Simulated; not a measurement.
Calculated Sr-87 NMR of the central transition for Sr3V2O8

Cell: a COD entry whose atoms were relaxed with PBE, the cell held.

Space group R-3m:H (No. 166); a = 5.6214, c = 20.0997 Å, γ = 120.00°.

```csv
site,Wyckoff,site symmetry,x,y,z
Sr1,3a,-3m,0.0000,0.0000,0.0000
Sr2,6c,3m,0.0000,0.0000,0.7981
V,6c,3m,0.0000,0.0000,0.5940
O6,6c,3m,0.0000,0.0000,0.6785
O8,18h,.m,0.1665,0.8335,0.5652
```

One atom of each set is listed; the run and its k-mesh use a cell of 13 atoms with edges of 7.44, 7.44, 7.44 Å.

Method: Kohn–Sham DFT, PBEsol, plane waves and PAW, scalar-relativistic, 420 eV cutoff, Γ-centred 5×5×5 k-points, Fermi–Dirac smearing 0.02 eV.

Sr-87 has I = 9/2 and Q = 305.0 mb (Pyykkö 2018); at 16.4 T its Larmor frequency is ν₀ = 30.4 MHz. Only the quadrupole interaction is simulated: positions count from each site's isotropic chemical shift, and shift anisotropy, dipolar and J coupling are left out.

Problem. Give C_Q, η, the quadrupolar product P_Q = |C_Q|(1 + η²/3)^½, the second-order isotropic shift and the breadth of the pattern (static powder) for each Sr site.

Solution. 

```
site          first shell  C_Q (MHz)     η  P_Q (MHz)  δ_QIS (ppm)  breadth (kHz)
 Sr1        6 O at 2.61 Å      -85.4  0.00       85.4       -11000           1739
 Sr2  10 O at 2.40–2.87 Å      -73.3  0.00       73.3        -8091           1279
```

δ_QIS = −(ν_Q²/30ν₀²)[I(I+1) − 3/4](1 + η²/3) × 10⁶ ppm with ν_Q = 3|C_Q|/[2I(2I−1)]; it falls as 1/B₀² in ppm, and the breadth as 1/B₀ in kHz.

An axis of threefold or higher order runs through Sr1 and Sr2, so V_zz lies along it and η is zero.

Without spin–orbit coupling (the program notes it for Sr) the gradients can shift by some per cent, and by up to a factor of two, as the program warns. The database entry as given showed forces above 3 eV/Å or a pressure above 30 GPa, though relaxing it moves no atom far.

Time and hardware: the run behind this (13 atoms in its input) took 24 s of wall time on one thread of Intel Xeon Platinum 8259CL (Skylake/Cascade Lake). The command was `dft run input.yaml --threads 1 --pin off --max-ram 2560MiB --backend cpu --events-out ev --progress --plain --runs-dir out`. The host was shared with other jobs. The program was a development build.
